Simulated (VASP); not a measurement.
# Pb(100)-c(2x2)-N, bridge site in VASP

Aim: model Pb(100)-c(2x2)-N, bridge site by a slab and find how far its highest filled level lies below the vacuum.

Main program and level: VASP 6.6.1; PBE, spin-polarised, with small moments to start from; plane waves and PAW (Pb, N).

### Step 1. The starting structure

The cell holds 9 atoms: 8 Pb and 1 N. Cell: a = 4.950 Å, b = 4.950 Å, c = 25.779 Å, α = 90.0°, β = 90.0°, γ = 90.0°. Vacuum lies along c.

Coordinates:

```xyz
9
Lattice="4.9500 0.0000 0.0000 0.0000 4.9500 0.0000 0.0000 0.0000 25.7794" Properties=species:S:1:pos:R:3
Pb    0.0000    2.4750    8.5000
Pb    2.4750    0.0000    8.5000
Pb    0.0000    0.0000   10.9750
Pb    2.4750    2.4750   10.9750
Pb    0.0000    2.4750   13.4500
Pb    2.4750    0.0000   13.4500
Pb    0.0000    0.0000   15.9250
Pb    2.4750    2.4750   15.9250
N     1.2375    3.7125   17.2794
```

### Step 2. Surface relaxation

All atoms relax at the fixed cell.

INCAR reads:

```
SYSTEM = Pb8N
PREC = Normal
ENCUT = 400
EDIFF = 1E-05
NELM = 120
ISMEAR = -1
SIGMA = 0.1
LREAL = .FALSE.
ALGO = Fast
GGA = PE
NBANDS = 36
ISPIN = 2
MAGMOM = 0.6 0.6 0.6 0.6 0.6 0.6 0.6 0.6 0.6
LORBIT = 11
LWAVE = .FALSE.
LCHARG = .FALSE.
KPAR = 4
IBRION = 2
NSW = 40
ISIF = 2
EDIFFG = -0.03
POTIM = 0.4
MAXMIX = 40
IDIPOL = 3
LDIPOL = .TRUE.
DIPOL = 0.5 0.5 0.496
```

POSCAR reads:

```
Pb8N
1.0
    4.9500000000      0.0000000000      0.0000000000
    0.0000000000      4.9500000000      0.0000000000
    0.0000000000      0.0000000000     25.7794162949
Pb N
8 1
Direct
    0.0000000000      0.5000000000      0.3297204212
    0.5000000000      0.0000000000      0.3297204212
    0.0000000000      0.0000000000      0.4257272498
    0.5000000000      0.5000000000      0.4257272498
    0.0000000000      0.5000000000      0.5217340783
    0.5000000000      0.0000000000      0.5217340783
    0.0000000000      0.0000000000      0.6177409068
    0.5000000000      0.5000000000      0.6177409068
    0.2500000000      0.7500000000      0.6702795788
```

KPOINTS reads:

```
Automatic mesh
0
Gamma
6 6 1
0 0 0
```

The projector-augmented-wave data sets are Pb and N (PBE family, release 64).

Started as:

```sh
mpirun -np 4 vasp_std
```

The program printed:

```text
[banner, memory and clock lines left out]
running    4 mpi-ranks, on    1 nodes
 distrk:  each k-point on    1 cores,    4 groups
 distr:  one band on    1 cores,    1 groups

 POSCAR found type information on POSCAR PbN
 POSCAR found :  2 types and       9 ions
 LDA part: xc-table for (Slater+PW92), standard interpolation
 POSCAR, INCAR and KPOINTS ok, starting setup
 FFT: planning ... GRIDC
 FFT: planning ... GRID_SOFT
 FFT: planning ... GRID
 WAVECAR not read
 entering main loop
       N       E                     dE             d eps       ncg     rms          rms(c)
DAV:   1     0.197829211613E+03    0.19783E+03   -0.88467E+03  1872   0.574E+02
DAV:   2    -0.247668251864E+00   -0.19808E+03   -0.18711E+03  2748   0.115E+02
DAV:   3    -0.351254222679E+02   -0.34878E+02   -0.33685E+02  2476   0.521E+01
DAV:   4    -0.367935937522E+02   -0.16682E+01   -0.16599E+01  2564   0.125E+01
DAV:   5    -0.368247672921E+02   -0.31174E-01   -0.31152E-01  2620   0.168E+00    0.202E+01
RMM:   6    -0.537534935103E+02   -0.16929E+02   -0.46138E+00  1882   0.524E+00    0.248E+01
RMM:   7    -0.395623069459E+02    0.14191E+02   -0.57801E+00  1872   0.672E+00    0.130E+01
RMM:   8    -0.318836520116E+02    0.76787E+01   -0.11194E+00  1872   0.303E+00    0.637E+00
RMM:   9    -0.312982138358E+02    0.58544E+00   -0.39693E-01  1890   0.174E+00    0.482E+00
RMM:  10    -0.314076690314E+02   -0.10946E+00   -0.11091E-01  1902   0.115E+00    0.230E+00
RMM:  11    -0.316061478090E+02   -0.19848E+00   -0.73415E-02  1879   0.943E-01    0.159E+00
RMM:  12    -0.317770402650E+02   -0.17089E+00   -0.41312E-02  1922   0.623E-01    0.135E+00
RMM:  13    -0.322265540121E+02   -0.44951E+00   -0.17937E-01  2024   0.106E+00    0.952E-01
RMM:  14    -0.324220910698E+02   -0.19554E+00   -0.52551E-02  1924   0.620E-01    0.866E-01
RMM:  15    -0.326350059770E+02   -0.21291E+00   -0.86011E-02  1999   0.647E-01    0.505E-01
RMM:  16    -0.327528718345E+02   -0.11787E+00   -0.81191E-02  2026   0.634E-01    0.365E-01
RMM:  17    -0.327905981752E+02   -0.37726E-01   -0.13654E-02  1928   0.315E-01    0.171E-01
RMM:  18    -0.328446345749E+02   -0.54036E-01   -0.12883E-02  1935   0.278E-01    0.141E-01
RMM:  19    -0.328787111088E+02   -0.34077E-01   -0.41718E-03  1915   0.154E-01    0.120E-01
RMM:  20    -0.329073242156E+02   -0.28613E-01   -0.22877E-03  1904   0.109E-01    0.702E-02
RMM:  21    -0.329467880815E+02   -0.39464E-01   -0.49995E-03  1970   0.147E-01    0.478E-02
RMM:  22    -0.329570207372E+02   -0.10233E-01   -0.66234E-04  1902   0.721E-02    0.395E-02
RMM:  23    -0.329720318550E+02   -0.15011E-01   -0.65628E-04  1860   0.632E-02    0.303E-02
RMM:  24    -0.329826120601E+02   -0.10580E-01   -0.30556E-04  1769   0.445E-02    0.223E-02
RMM:  25    -0.329882241732E+02   -0.56121E-02   -0.12437E-04  1663   0.291E-02    0.168E-02
RMM:  26    -0.329920714289E+02   -0.38473E-02   -0.93863E-05  1643   0.254E-02    0.121E-02
RMM:  27    -0.329937416333E+02   -0.16702E-02   -0.49071E-05  1583   0.191E-02    0.912E-03
RMM:  28    -0.329946268037E+02   -0.88517E-03   -0.38889E-05  1533   0.156E-02    0.769E-03
RMM:  29    -0.329950899375E+02   -0.46313E-03   -0.33438E-05  1518   0.139E-02    0.567E-03
RMM:  30    -0.329952768462E+02   -0.18691E-03   -0.12755E-05  1383   0.977E-03    0.445E-03
RMM:  31    -0.329953385579E+02   -0.61712E-04   -0.69143E-06  1297   0.774E-03    0.333E-03
RMM:  32    -0.329953591701E+02   -0.20612E-04   -0.55472E-06  1251   0.673E-03    0.208E-03
RMM:  33    -0.329953792180E+02   -0.20048E-04   -0.32352E-06  1188   0.531E-03    0.110E-03
RMM:  34    -0.329953981423E+02   -0.18924E-04   -0.17993E-06  1096   0.415E-03    0.100E-03
RMM:  35    -0.329954105889E+02   -0.12447E-04   -0.11772E-06  1024   0.343E-03    0.474E-04
RMM:  36    -0.329954207359E+02   -0.10147E-04   -0.75987E-07   937   0.287E-03    0.394E-04
RMM:  37    -0.329954279562E+02   -0.72203E-05   -0.43283E-07   821   0.241E-03
   1 F= -.32995428E+02 E0= -.32910088E+02  d E =-.329954E+02  mag=     0.0004
 curvature:   0.00 expect dE= 0.000E+00 dE for cont linesearch  0.000E+00
 trial: gam= 0.00000 g(F)=  0.944E-01 g(S)=  0.000E+00 ort = 0.000E+00 (trialstep = 0.100E+01)
 search vector abs. value=  0.944E-01
 bond charge predicted
       N       E                     dE             d eps       ncg     rms          rms(c)
DAV:   1    -0.330594184683E+02   -0.63998E-01   -0.38383E+00  2008   0.763E+00    0.203E+00
RMM:   2    -0.330128816304E+02    0.46537E-01   -0.17713E-01  1872   0.144E+00    0.116E+00
RMM:   3    -0.330508193195E+02   -0.37938E-01   -0.52031E-02  1872   0.726E-01    0.486E-01
RMM:   4    -0.330585380033E+02   -0.77187E-02   -0.17995E-02  1894   0.408E-01    0.193E-01
RMM:   5    -0.330581472732E+02    0.39073E-03   -0.38008E-03  1981   0.177E-01    0.105E-01
RMM:   6    -0.330574805913E+02    0.66668E-03   -0.17349E-03  1873   0.147E-01    0.921E-02
RMM:   7    -0.330613733558E+02   -0.38928E-02   -0.39716E-04  1839   0.622E-02    0.656E-02
RMM:   8    -0.330616470668E+02   -0.27371E-03   -0.17762E-04  1765   0.347E-02    0.273E-02
RMM:   9    -0.330616161993E+02    0.30867E-04   -0.84129E-05  1675   0.241E-02    0.157E-02
RMM:  10    -0.330619631611E+02   -0.34696E-03   -0.45688E-05  1592   0.184E-02    0.131E-02
RMM:  11    -0.330624693808E+02   -0.50622E-03   -0.33409E-05  1501   0.124E-02    0.105E-02
RMM:  12    -0.330626852356E+02   -0.21585E-03   -0.39355E-05  1501   0.103E-02    0.520E-03
RMM:  13    -0.330628654146E+02   -0.18018E-03   -0.22074E-05  1404   0.799E-03    0.132E-03
RMM:  14    -0.330628872785E+02   -0.21864E-04   -0.40188E-06  1119   0.456E-03    0.119E-03
RMM:  15    -0.330628919586E+02   -0.46801E-05   -0.84391E-07   917   0.266E-03
   2 F= -.33062892E+02 E0= -.32979376E+02  d E =-.674640E-01  mag=    -0.0001
[... from here on, the cycles between the ionic steps are left out ...]
   3 F= -.33074698E+02 E0= -.32992084E+02  d E =-.792697E-01  mag=     0.0011
   4 F= -.33094203E+02 E0= -.33011278E+02  d E =-.195055E-01  mag=     0.0009
   5 F= -.33132452E+02 E0= -.33048374E+02  d E =-.577547E-01  mag=    -0.0003
   6 F= -.33119962E+02 E0= -.33033069E+02  d E =-.452644E-01  mag=    -0.0000
   7 F= -.33141521E+02 E0= -.33056361E+02  d E =-.668235E-01  mag=    -0.0007
   8 F= -.33149470E+02 E0= -.33064884E+02  d E =-.794845E-02  mag=    -0.0003
   9 F= -.33151292E+02 E0= -.33067133E+02  d E =-.977081E-02  mag=     0.0002
  10 F= -.33155985E+02 E0= -.33071991E+02  d E =-.469270E-02  mag=    -0.0001
  11 F= -.33166303E+02 E0= -.33082702E+02  d E =-.150115E-01  mag=    -0.0013
  12 F= -.33171061E+02 E0= -.33087804E+02  d E =-.197695E-01  mag=     0.0002
  13 F= -.33171929E+02 E0= -.33088637E+02  d E =-.206368E-01  mag=    -0.0004
  14 F= -.33174757E+02 E0= -.33092024E+02  d E =-.282816E-02  mag=    -0.0017
  15 F= -.33180771E+02 E0= -.33099743E+02  d E =-.884232E-02  mag=     0.0004
  16 F= -.33180835E+02 E0= -.33103042E+02  d E =-.890657E-02  mag=     0.0047
 curvature:  -0.64 expect dE=-0.353E-03 dE for cont linesearch -0.168E-03
 ZBRENT: bracketing found
 ZBRENT: interpolating
 opt :  10.8261  next Energy=   -33.182801 (dE=-0.109E-01)
 bond charge predicted
       N       E                     dE             d eps       ncg     rms          rms(c)
DAV:   1    -0.331777111233E+02    0.31316E-02   -0.26946E+00  1892   0.650E+00    0.405E-01
RMM:   2    -0.331811141995E+02   -0.34031E-02   -0.53127E-02  1872   0.797E-01    0.222E-01
RMM:   3    -0.331824798590E+02   -0.13657E-02   -0.55793E-03  1888   0.284E-01    0.117E-01
RMM:   4    -0.331827375956E+02   -0.25774E-03   -0.11342E-03  1934   0.124E-01    0.658E-02
RMM:   5    -0.331827995822E+02   -0.61987E-04   -0.25420E-04  1988   0.577E-02    0.499E-02
RMM:   6    -0.331828025088E+02   -0.29266E-05   -0.39312E-05  1580   0.242E-02
  17 F= -.33182803E+02 E0= -.33103460E+02  d E =-.108737E-01  mag=     0.0013
 curvature:  -7.55 expect dE=-0.940E-03 dE for cont linesearch -0.348E-05
 trial: gam= 0.03934 g(F)=  0.124E-03 g(S)=  0.000E+00 ort = 0.361E-04 (trialstep = 0.340E+01)
 search vector abs. value=  0.132E-03
 reached required accuracy - stopping structural energy minimisation
```

Elapsed: 17 min, on 4 MPI ranks of AMD EPYC 7R43, shared host; peak memory 2 GiB.

The logs omit lines about the potential files and the build; timing stands in the text.

From OUTCAR (step 2):

```text
ion  position               nearest neighbor table
   1  0.000  0.500  0.330-   2 3.50   2 3.50   2 3.50   2 3.50   3 3.50   4 3.50   4 3.50   3 3.50

  LATTYP: Found a simple tetragonal cell.
 ALAT       =     4.9500000000
 C/A-ratio  =     5.2079628879

 Subroutine GETGRP returns: Found  4 space group operations
 (whereof  2 operations were pure point group operations)

The static configuration has the point symmetry C_1h.
 The point group associated with its full space group is C_2v.

 Found     13 irreducible k-points:

   k-points           NKPTS =     13   k-points in BZ     NKDIM =     13   number of bands    NBANDS=     36

   dimension x,y,z NGX =    24 NGY =   24 NGZ =  126
   dimension x,y,z NGXF=    48 NGYF=   48 NGZF=  252

   ENCUT  =  400.0 eV  29.40 Ry    5.42 a.u.   8.07  8.07 42.04*2*pi/ulx,y,z

   NELECT =      37.0000    total number of electrons

 k-points in reciprocal lattice and weights: Automatic mesh
   0.00000000  0.00000000  0.00000000       0.028
   0.16666667  0.00000000  0.00000000       0.111
   0.33333333  0.00000000  0.00000000       0.111
   0.50000000  0.00000000  0.00000000       0.056
   0.16666667  0.16666667  0.00000000       0.056
  -0.16666667  0.16666667  0.00000000       0.056
   0.33333333  0.16666667  0.00000000       0.111
  -0.16666667  0.33333333  0.00000000       0.111
   0.50000000  0.16666667  0.00000000       0.111
   0.33333333  0.33333333  0.00000000       0.056
  -0.33333333  0.33333333  0.00000000       0.056
   0.50000000  0.33333333  0.00000000       0.111
   0.50000000  0.50000000  0.00000000       0.028

 dipolmoment           0.000000      0.000000      0.241778 electrons x Angstroem

 average (electrostatic) potential at core
       1 -48.6733       2 -48.6733       3 -48.5402       4 -48.5402       5 -48.5987
       6 -48.5987       7 -48.2872       8 -48.2872       9 -68.9709

 E-fermi :  -0.9023

 spin component 1
 k-point     1 :       0.0000    0.0000    0.0000
  band No.  band energies     occupation
    ...
     15      -2.0341      0.99999
     16      -1.9112      0.99996
     17      -1.7833      0.99985
     18      -1.2264      0.96234
     19      -1.0978      0.87594
     20      -0.1625      0.00061
     21       0.0805      0.00005
     22       0.1164      0.00004
     23       0.1703      0.00002
     24       1.0960      0.00000
    ...

 k-point     2 :       0.1667    0.0000    0.0000
  band No.  band energies     occupation
    ...
     15      -2.1544      1.00000
     16      -1.8576      0.99993
     17      -1.7063      0.99968
     18      -1.1916      0.94750
     19      -1.0818      0.85752
     20      -0.6352      0.06470
     21       0.1672      0.00002
     22       0.6219      0.00000
     23       0.7537      0.00000
     24       0.8693      0.00000
    ...

 k-point     3 :       0.3333    0.0000    0.0000
  band No.  band energies     occupation
    ...
     14      -2.1419      1.00000
     15      -1.9687      0.99998
     16      -1.8244      0.99990
     17      -1.3930      0.99266
     18      -1.2417      0.96752
     19      -0.8670      0.41264
     20      -0.4447      0.01019
     21      -0.3231      0.00304
     22      -0.2086      0.00097
     23       0.1847      0.00002
    ...

 k-point     4 :       0.5000    0.0000    0.0000
  band No.  band energies     occupation
    ...
     14      -1.9302      0.99997
     15      -1.8455      0.99992
     16      -1.7118      0.99969
     17      -1.6554      0.99946
     18      -1.5110      0.99773
     19      -0.8218      0.30899
     20      -0.7970      0.25851
     21      -0.4824      0.01479
     22       0.0051      0.00011
     23       0.0250      0.00009
    ...

 k-point     5 :       0.1667    0.1667    0.0000
  band No.  band energies     occupation
    ...
     13      -2.8089      1.00000
     14      -2.7435      1.00000
     15      -1.9025      0.99995
     16      -1.8602      0.99993
     17      -1.5235      0.99800
     18      -0.6971      0.11386
     19      -0.5726      0.03567
     20      -0.3565      0.00424
     21      -0.1460      0.00052
     22       0.1050      0.00004
    ...

 k-point     6 :      -0.1667    0.1667    0.0000
  band No.  band energies     occupation
    ...
     14      -2.7700      1.00000
     15      -2.2232      1.00000
     16      -1.9618      0.99997
     17      -1.4584      0.99617
     18      -1.2650      0.97408
     19      -0.5905      0.04236
     20      -0.3166      0.00285
     21      -0.1528      0.00056
     22      -0.0898      0.00030
     23       0.4002      0.00000
    ...

  Total       -1.1656282     -1.1656282     -0.3976904     -0.3078371     -0.0000000     -0.0000000
  in kB       -2.9565632     -2.9565632     -1.0087237     -0.7808148     -0.0000000     -0.0000000
  external PRESSURE =      -2.3072834 kB  Pullay stress =       0.0000000 kB

  energy-cutoff  :      400.00
  volume of cell :      631.66
      direct lattice vectors                 reciprocal lattice vectors
     4.950000000  0.000000000  0.000000000     0.202020202  0.000000000  0.000000000
     0.000000000  4.950000000  0.000000000     0.000000000  0.202020202  0.000000000
     0.000000000  0.000000000 25.779416295     0.000000000  0.000000000  0.038790638

 POSITION                                       TOTAL-FORCE (eV/Angst)
 -----------------------------------------------------------------------------------
      0.03222      2.50722      8.34834        -0.009560     -0.009560      0.017607
      2.44278      4.91778      8.34834         0.009560      0.009560      0.017607
      0.00576      4.94424     10.83776         0.005253     -0.005253     -0.015321
      2.46924      2.48076     10.83776        -0.005253      0.005253     -0.015321
      0.03542      2.51042     13.40854        -0.010697     -0.010697     -0.017580
      2.43958      4.91458     13.40854         0.010697      0.010697     -0.017580
      4.94091      0.00909     16.18908         0.003779     -0.003779      0.004207
      2.48409      2.46591     16.18908        -0.003779      0.003779      0.004207
      1.23750      3.71250     17.41199         0.000000     -0.000000      0.022173
 -----------------------------------------------------------------------------------
    total drift:                                0.000000      0.000000      0.003112

  FREE ENERGIE OF THE ION-ELECTRON SYSTEM (eV)
  ---------------------------------------------------
  free  energy   TOTEN  =       -33.1828025088 eV

  energy  without entropy=      -33.0241179155  energy(sigma->0) =      -33.10346021

 reached required accuracy - stopping structural energy minimisation

 vacuum level on the upper side and lower side of the slab         4.360         2.569

 total charge
# of ion       s       p       d       tot
------------------------------------------
    1        1.725   1.250   0.046   3.021
    2        1.725   1.250   0.046   3.021
    3        1.749   1.299   0.069   3.118
    4        1.749   1.299   0.069   3.118
    5        1.728   1.274   0.058   3.059
    6        1.728   1.274   0.058   3.059
    7        1.717   1.368   0.138   3.223
    8        1.717   1.368   0.138   3.223
    9        1.332   2.139   0.000   3.471
--------------------------------------------------
tot         15.172  12.521   0.621  28.314

 magnetization (x)
# of ion       s       p       d       tot
------------------------------------------
    1        0.000   0.000   0.000   0.000
    2        0.000   0.000   0.000   0.000
    3        0.000  -0.000   0.000   0.000
    4        0.000  -0.000   0.000   0.000
    5       -0.000   0.000   0.000   0.000
    6       -0.000   0.000   0.000   0.000
    7        0.000  -0.000  -0.000  -0.000
    8        0.000  -0.000  -0.000  -0.000
    9       -0.000  -0.000   0.000  -0.000
--------------------------------------------------
tot          0.000   0.000   0.000   0.000

[... 6 further parts left out ...]
```

The data set Pb keeps the semicore shell frozen, which is cheaper and a little less accurate. The run keeps the 4 symmetry operations of its start, so it cannot find a distortion of lower symmetry.

The steps of the relaxation:

```csv
step,energy less that of the first step (eV),largest force (eV/Å)
1,0.0000,0.8941
2,-0.0675,0.4382
3,-0.0793,0.3863
4,-0.0988,0.3173
5,-0.1370,0.1440
6,-0.1245,0.4320
7,-0.1461,0.1764
8,-0.1540,0.1805
9,-0.1559,0.3381
10,-0.1606,0.3073
11,-0.1709,0.2221
12,-0.1756,0.1330
13,-0.1765,0.0948
14,-0.1793,0.0802
15,-0.1853,0.0527
16,-0.1854,0.0508
17,-0.1874,0.0232
```

The atoms that moved most (Å):

```csv
atom,dx,dy,dz,length
Pb7,-0.009,0.009,0.264,0.264
Pb8,0.009,-0.009,0.264,0.264
Pb1,0.032,0.032,-0.152,0.158
Pb2,-0.032,-0.032,-0.152,0.158
Pb4,-0.006,0.006,-0.137,0.137
Pb3,0.006,-0.006,-0.137,0.137
N9,0.000,0.000,0.133,0.133
Pb5,0.035,0.035,-0.041,0.065
```

The relaxed structure:

```xyz
9
Lattice="4.9500 0.0000 0.0000 0.0000 4.9500 0.0000 0.0000 0.0000 25.7794" Properties=species:S:1:pos:R:3
Pb    0.0322    2.5072    8.3483
Pb    2.4428   -0.0322    8.3483
Pb    0.0058   -0.0058   10.8378
Pb    2.4692    2.4808   10.8378
Pb    0.0354    2.5104   13.4085
Pb    2.4396   -0.0354   13.4085
Pb   -0.0091    0.0091   16.1891
Pb    2.4841    2.4659   16.1891
N     1.2375    3.7125   17.4120
```

Numbers from this step:

- electronic cycles: 209
- electrons: 37
- free energy (TOTEN): -33.18 eV
- energy at zero smearing: -33.10 eV
- Fermi energy: -0.9023 eV
- moment of the cell, from the last line of the log: 0 μB
- labelled metallic, from the levels on this mesh: yes
- dipole moment: 0, 0, 0.2418 e·Å

The spin moment in the PAW sphere vanishes on all atoms.

The run ended after 17 ionic steps, 0.187 eV below its first step, once the forces on the free atoms met EDIFFG = -0.03.

Only the dipole across the slab is computed (IDIPOL = 3); zeros along the plane are no results.

VASP counts the dipole in electrons times Å, so a positive number points the physical dipole along −c.

[end of part 1 of 3]

[Lines on the potential files, build, host, timing and source positions are cut from VASP's logs without a mark.]

[Logs are printed without paths, hosts, clocks, repeated set-up lines and the standing remarks that a program may print on its own settings, such as how far it seeks lower states.]

[Hosts, paths, dates, database ids (printed as entryN), source tags and the programs' standing remarks are cut or masked in the printed files.]

[In band tables of VASP the shares of atoms and orbitals are scaled to a sum of 1 inside the atoms' spheres.]

[Runs that stopped without an error message from VASP are left out.]
